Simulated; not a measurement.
**Computed properties of AlB3P4 (ordering on zincblende)**

All numbers come from an electronic-structure code. Spin-unpolarised throughout. Whether this structure exists isn't addressed.

The cell is AlB3P4 as one 8-atom ordering (Pmm2) on the zincblende lattice; cell and atoms were relaxed with r2SCAN. The symmetry is Pmm2 (No. 25, orthorhombic); conventional cell a = 3.340 Å, b = 6.795 Å, c = 4.825 Å, 13.69 Å³ an atom. B has 4 P at 2.01–2.04 Å; P has 3 B at 1.97–2.01 Å and 1 Al at 2.30 Å; B has 4 P at 1.97–2.03 Å; P has 4 B at 2.03–2.04 Å; Al has 4 P at 2.26–2.30 Å; P has 2 B at 2.03 Å and 2 Al at 2.26 Å.

```xyz
8
Lattice="3.3400 0.0000 0.0000 0.0000 6.7952 0.0000 0.0000 0.0000 4.8249" Properties=species:S:1:pos:R:3 pbc="T T T"
B     0.0000    5.2198   -0.0031
P     1.6700    5.2931    1.1146
B     1.6700    0.0000    2.3817
P     0.0000    0.0000    3.5318
B     0.0000    1.5754   -0.0031
P     1.6700    1.5021    1.1146
Al    1.6700    3.3976    2.4105
P     0.0000    3.3976    3.9275
```

Relaxed lattice by functional, symmetry kept:
```csv
functional,k mesh,a (Å),b (Å),c (Å),volume (Å³/atom)
PBE,8×4×6,3.347,6.816,4.837,13.79
r2SCAN,8×4×6,3.340,6.795,4.825,13.69
```

On this one geometry the levels give:
```csv
level,k mesh,gap (eV),kind,edges,least direct gap (eV),rough cost
r2SCAN,8×4×6,0.66,indirect,Γ → Γ–Z (0.16),0.67,40 core-seconds
HSE06,4×2×4,1.18,indirect,Γ → Γ–Z (0.16),1.19,2.6 core-minutes
PBE0,4×2×4,1.89,indirect,Γ → Γ–Z (0.16),1.90,2.8 core-minutes
```
Wave cutoffs: 420 eV, 500 eV (r2SCAN).
Points off the special ones are mesh points or PBE's searched band edges, reused at the other levels. PBE's own run along the path (0.44 eV) came before the search for the edges and missed one, so it isn't listed.
Costs come from shared machines and give only the order. The runs had 4 threads of Arm Neoverse V2, with other jobs on the host.

With HSE06 the valence top lies at Γ and the conduction bottom at Γ–Z (0.16 of the way from Γ), 1.18 eV higher; the smallest vertical gap, at Γ, is 1.19 eV. Least and direct gap differ so little that the kind isn't settled. A second conduction valley, at X, lies only 21 meV higher, so their order isn't settled.

Direct and least gap lie within 0.04 eV at some levels, so the kind of gap isn't settled.

The meshes of the hybrids are coarse, so their gaps aren't converged to the digits shown.
